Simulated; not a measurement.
Level of theory: DFT PBE, scalar-relativistic, plane waves, PAW. All cells share a 420 eV cutoff and Γ-centred k meshes spaced at most about 0.3 Å⁻¹ (about 0.25 or finer for metals, 2π included). No spin polarisation.

Temperature and zero-point effects are left out.

Question: Order these relaxed structures of CuAu3Se3 by energy, lowest first, with the energy over the lowest of them.
A.

```
CELL_PARAMETERS angstrom
5.30466 0.00000 0.00000
0.00000 5.30466 0.00000
0.00000 0.00000 5.30466
ATOMIC_POSITIONS crystal
Cu 0.00000 0.00000 0.00000
Se 0.00000 0.50000 0.50000
Se 0.50000 0.00000 0.50000
Se 0.50000 0.50000 0.00000
Au 0.50000 0.00000 0.00000
Au 0.00000 0.50000 0.00000
Au 0.00000 0.00000 0.50000
```

B.

```
CELL_PARAMETERS angstrom
3.53325 2.03992 3.77843
-3.53325 2.03992 3.77843
0.00000 -4.07985 3.77843
ATOMIC_POSITIONS crystal
Cu 0.00000 0.00000 0.00000
Se 0.50000 0.50000 0.50000
Se 0.79565 0.79565 0.79565
Se 0.20435 0.20435 0.20435
Au 0.50000 0.50000 0.00000
Au 0.00000 0.50000 0.50000
Au 0.50000 0.00000 0.50000
```

Answer: B (0 meV/atom), A (178 meV/atom). Forms: B R-3m; A Pm-3m. Counting Se atoms around Au and Cu (those within 1.25 times the shortest such distance or 1.15 times the sum of covalent radii; a plus sign parts nearer from farther groups; the shortest distance is added where it is long for a bond): B has Cu 2, Au 2+2; A has Cu 12 from 3.8 Å, Au 4. Both come from invented guesses. Even the lowest of the cells shown lies +0.07 eV/atom against the elements.

Spin–orbit coupling, which can matter for Au, is left out. No Hubbard U is applied to the 3d shell of Cu. Cells relaxed within their symmetry can be saddle points. Some types were kept out of the candidates beforehand, so the set may lack a known form.
